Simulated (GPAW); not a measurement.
Here is a GPAW 26.7.0 calculation.

run.py

```python
import numpy as np
from ase import Atoms
from gpaw import PW
from gpaw.dft import DFT
from gpaw.hubbard import aoom

atoms = Atoms(['Ti', 'S'],
              cell=[[0.0, 2.96096475, 2.96096475],
                    [2.96096475, 0.0, 2.96096475],
                    [2.96096475, 2.96096475, 0.0]],
              scaled_positions=[[0.0, 0.0, 0.0],
                                [0.25, 0.25, 0.25]],
              pbc=True)
atoms.set_initial_magnetic_moments([2.0, 0.0])

dft = DFT(atoms,
          mode=PW(600),
          xc='PBE',
          kpts={'size': (6, 6, 6), 'gamma': True},
          occupations={'name': 'methfessel-paxton', 'order': 0, 'width': 0.05},
          setups={'Ti': ':d,6.0'},
          nbands=21,
          convergence={'density': 1e-05, 'energy': 1e-05},
          maxiter=120,
          txt='gpaw.txt')
print(f'Energy: {dft.calculate_energy():.6f} eV')
print('Forces (eV/A):')
print(dft.calculate_forces().round(4))
print('Stress (eV/A^3):', dft.calculate_stress().round(6))
print('Moments:', dft.magmoms()[1][:, 2].round(3))
dft.write_converged()
dft.write_gpw_file('gs.gpw')
for a, l in {0: 2}.items():
    setup = dft.setups[a]
    for s, D_ii in enumerate(dft.density.D_asii[a]):
        n_mm = aoom(D_ii, l, setup.l_j, setup.n_j, setup.N0_q)[0]
        print(f'atom {a} spin {s} trace {n_mm.trace():.4f} eigenvalues', *np.linalg.eigvalsh(n_mm).round(3))
        np.savetxt(f'occupation-{a}-{s}.dat', n_mm, fmt='%8.4f')
```

Potentials or basis: GPAW PAW data sets (gpaw-data 1.2.1), pw.

Run with:

```bash
$ OMP_NUM_THREADS=1 python run.py
```

Problem. What does it give for the pressure?

Solution. 2.7 GPa.

Problem. Estimate the net moment.

Solution. 2.00 μB per cell.

Eigenvalues of the final occupation matrices:
```tsv
site	spin	trace	eigenvalues
atom 1 	1	2.28	0.04 0.04 0.04 1.09 1.09
atom 1 	2	0.10	0.01 0.01 0.03 0.03 0.03
```

The state reached can hang on the start; a lower one may exist.

Timing: the GPAW run behind this (2 atoms in its input) took 33 s of wall time on one thread of Arm Neoverse V1. The host was shared, so the time is rough.
